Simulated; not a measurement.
Level of theory: DFT PBE, scalar-relativistic, plane waves, PAW. All cells share a 420 eV cutoff and Γ-centred k meshes spaced at most about 0.3 Å⁻¹ (about 0.25 or finer for metals, 2π included). No spin polarisation.

All energies are static (0 K, no zero-point motion).

Compare these two cells of InGa₃Se₂, each relaxed at this level.

A.

```
CELL_PARAMETERS angstrom
6.19862 0.00000 0.00000
-3.09931 5.36816 0.00000
0.00000 0.00000 4.43603
ATOMIC_POSITIONS crystal
In 0.00000 0.00000 0.00000
Ga 0.50000 0.00000 0.50000
Ga 0.50000 0.50000 0.50000
Ga 0.00000 0.50000 0.50000
Se 0.33333 0.66667 0.00000
Se 0.66667 0.33333 0.00000
```

B.

```
CELL_PARAMETERS angstrom
4.92844 0.00000 0.00000
0.00000 4.92844 0.00000
0.00000 0.00000 7.32134
ATOMIC_POSITIONS crystal
In 0.00000 0.00000 0.10514
Ga 0.00000 0.00000 0.46847
Ga 0.50000 0.00000 0.60148
Ga 0.00000 0.50000 0.60148
Se 0.50000 0.00000 0.93599
Se 0.00000 0.50000 0.93599
```

Question: Which form is favoured at zero pressure, and by what margin per atom?

Answer: A is lower, by 8 meV/atom. A has space group P6/mmm (No. 191), 24.6 Å³/atom and no gap on its mesh; B has space group P4mm (No. 99), 29.6 Å³/atom and no gap. Counting Se atoms around Ga and In (those within 1.25 times the shortest such distance or 1.15 times the sum of covalent radii; a plus sign parts nearer from farther groups; the shortest distance is added where it is long for a bond; a slash parts the counts of unlike sites), A has In 6 from 3.6 Å, Ga 4 and B has In 4, Ga 1/4+4 from 4.2 Å. The denser one is the lower, and pressure would at first widen the difference. In A, around In lie 6 Se at 3.58 Å and 12 Ga at 3.81 Å; Ga is surrounded by 4 Se at 2.85 Å, 4 Ga at 3.10 Å and 4 In at 3.81 Å; Se has 6 Ga at 2.85 Å, 3 In at 3.58 Å and 3 Se at 3.58 Å. In B, around In lie 1 Ga at 2.66 Å and 4 Se at 2.76 Å; Ga on a site of symmetry 4mm has 4 Ga at 2.65 Å and 1 In at 2.66 Å; around Se lie 1 Ga at 2.45 Å and 2 In at 2.76 Å; 1 more site not described. Both come from invented guesses.

The k mesh leaves some 4 meV/atom of noise in the energy of each metallic cell. Cells relaxed within their symmetry can be saddle points.
